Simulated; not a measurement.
Theory: DFT PBE, scalar-relativistic, plane waves, PAW. Settings: cutoff 420 eV, Γ-centred meshes spaced at most about 0.3 Å⁻¹, and about 0.25 Å⁻¹ or finer for metals (2π included), Gaussian smearing. Spin is collinear in cells that carry moments; the others ran without spin or lost their moments.

Temperature and zero-point effects are left out.

Question: Which of these relaxed structures of Sr2NbO2 is the lowest in energy?
A.
(no moments)
```
CELL_PARAMETERS angstrom
1.72099 -9.51669 0.00000
1.72099 9.51669 0.00000
0.00000 0.00000 3.43715
ATOMIC_POSITIONS crystal
Sr 0.36142 0.63858 0.50000
Sr 0.63858 0.36142 0.50000
Nb 0.00000 0.00000 0.00000
O 0.10401 0.89599 0.00000
O 0.89599 0.10401 0.00000
```

B.
(no moments)
```
CELL_PARAMETERS angstrom
3.91382 0.00000 0.00000
-1.95691 3.38947 0.00000
0.00000 0.00000 9.62808
ATOMIC_POSITIONS crystal
Sr 0.33333 0.66667 0.28943
Sr 0.66667 0.33333 0.71057
Nb 0.00000 0.00000 0.00000
O 0.00000 0.00000 0.20110
O 0.00000 0.00000 0.79890
```

C.
(parallel moments up to 3.4 μB)
```
CELL_PARAMETERS angstrom
4.02747 0.00000 0.00000
-2.01374 3.48789 0.00000
0.00000 0.00000 9.44867
ATOMIC_POSITIONS crystal
Sr 0.33333 0.66667 0.64618
Sr 0.66667 0.33333 0.35382
Nb 0.00000 0.00000 0.00000
O 0.33333 0.66667 0.37906
O 0.66667 0.33333 0.62094
```

Answer: A. The next of these, B, lies 68 meV/atom higher. Forms: A Cmmm; B P-3m1; C P-3m1. Counting O atoms around Nb and Sr (those within 1.25 times the shortest such distance or 1.15 times the sum of covalent radii, 1.27 where that leaves under three; the shortest distance is added where it exceeds 1.18 times the sum of covalent radii): A has Sr 4, Nb 2; B has Sr 3, Nb 2; C has Sr 4, Nb 6 from 4.3 Å. All come from invented guesses.

In Cmmm, P-3m1 at 25.5 Å³/atom an odd number of electrons in the primitive cell allows no gap without spin; a larger cell or a magnetic state could open one. A magnetic state wasn't ruled out in cells without spin, among them Cmmm, P-3m1 at 25.5 Å³/atom. Another magnetic order may lie lower. Cells relaxed within their symmetry can be saddle points. Some types were kept out of the candidates beforehand, so the set may lack a known form.
